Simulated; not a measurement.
Computed with DFT PBE, scalar-relativistic, plane waves, PAW. Settings: cutoff 420 eV, Γ-centred meshes spaced at most about 0.3 Å⁻¹, and about 0.25 Å⁻¹ or finer for metals (2π included), Gaussian smearing. No spin polarisation.

Temperature and zero-point effects are left out.

Two relaxed structures of Ir₂Ru₃:

A.

```
CELL_PARAMETERS angstrom
2.73383 0.00000 0.00000
-1.36692 2.36757 0.00000
0.00000 0.00000 21.74291
ATOMIC_POSITIONS crystal
Ru 0.00000 0.00000 0.59876
Ru 0.00000 0.00000 0.00000
Ru 0.00000 0.00000 0.40124
Ru 0.33333 0.66667 0.69622
Ru 0.33333 0.66667 0.30378
Ru 0.33333 0.66667 0.50000
Ir 0.00000 0.00000 0.79622
Ir 0.00000 0.00000 0.20378
Ir 0.33333 0.66667 0.90062
Ir 0.33333 0.66667 0.09938
```

B.

```
CELL_PARAMETERS angstrom
2.73558 0.00000 0.00000
-1.36779 2.36908 0.00000
0.00000 0.00000 21.69182
ATOMIC_POSITIONS crystal
Ru 0.33333 0.66667 0.04829
Ru 0.33333 0.66667 0.25000
Ru 0.33333 0.66667 0.45171
Ru 0.66667 0.33333 0.54829
Ru 0.66667 0.33333 0.75000
Ru 0.66667 0.33333 0.95171
Ir 0.33333 0.66667 0.64957
Ir 0.33333 0.66667 0.85043
Ir 0.66667 0.33333 0.14957
Ir 0.66667 0.33333 0.35043
```

Question: Which arrangement of the elements on these sites is preferred, and by what margin?

Answer: B is lower, by 24 meV/atom. The two share one framework of sites and differ in which element sits where. A has Ru and Ir ordered on hcp sites, space group P-6m2 (No. 187), 14.1 Å³/atom and no gap on its mesh; B has Ru and Ir ordered on hcp sites, space group P6_3/mmc (No. 194), 14.1 Å³/atom and no gap. Counting all near atoms (those within 1.25 times the shortest distance at each site), A and B both have Ru 12, Ir 12. In A, Ru on a site of symmetry 3m has 12 Ru at 2.64–2.73 Å; Ru on a site of symmetry -6m2 is surrounded by 6 Ir at 2.68 Å and 6 Ru at 2.73 Å; Ir on its first site is surrounded by 3 Ru at 2.69 Å and 9 Ir at 2.73–2.76 Å; 3 more sites not described. In B, around Ru on a site of symmetry 3m lie 9 Ru at 2.62–2.74 Å and 3 Ir at 2.71 Å; around Ru on a site of symmetry -6m2 lie 6 Ir at 2.69 Å and 6 Ru at 2.74 Å; around Ir lie 6 Ru at 2.69–2.71 Å and 6 Ir at 2.74 Å. Both come from invented guesses. Shaken at random and relaxed again, A came back. Shaken at random and relaxed again, B came back.

The k mesh leaves some 4 meV/atom of noise in the energy of each metallic cell. These runs have no spin–orbit coupling, which can matter for Ir.
